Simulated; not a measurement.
## Notes on CdGa$_{2}$H$_{2}$

```
CELL_PARAMETERS angstrom
2.13290 3.75905 -0.02384
-2.17454 3.78309 -0.00290
-0.02240 -0.01651 4.72659
ATOMIC_POSITIONS crystal
Ga 0.34213 0.33247 0.45922
Ga 0.72292 0.62101 0.53907
H 0.31842 0.33595 0.11088
H 0.65278 0.65605 0.90704
Cd 0.99647 0.98837 0.00758
```

Level: r2SCAN, spin-orbit coupling; 500 eV; 5×5×4 Γ-centred mesh; cold occupations (width 0.0479 eV); the program, fixed geometry.

The state carries no moments; the state need not be the lowest.

Problem. Is there a gap?

Solution. It is a metal, with about 1.5 states/eV a cell as the mean within 0.25 eV of the Fermi level, mostly Ga p (51 %) and Cd s (30 %).

Problem. Which atom feels the largest force, and which way?

Solution. The largest is on Ga2: 1.95 eV/Å, components (-1.24, -0.61, 1.38). It makes 36° with the line to a nearest neighbour, H4 at 1.76 Å, pointing towards it.

Problem. What is the formation energy?

Solution. 0.35 eV an atom against the elements' usual phases (free molecules for gases, crystals otherwise, with no correction for O₂ or N₂), so at this geometry it isn't bound against them. Relaxing would lower it.

Problem. What does the stress say?

Solution. The pressure is -1.3 GPa (compression positive), so with the atoms held at these fractions the cell would first shrink; the forces are large, so a full relaxation may end otherwise. The principal stresses -5.3, -0.4, 1.7 GPa differ, so its shape would change too.

Origin: a cell with a point defect, so it need not be a known compound. Caveats: the k mesh is coarse if the cell is a metal; atoms or cell far from equilibrium.

The run behind this (5 atoms in its input) needed 2.2 min of wall time on 2 threads (processor not recorded). The program was a development build.
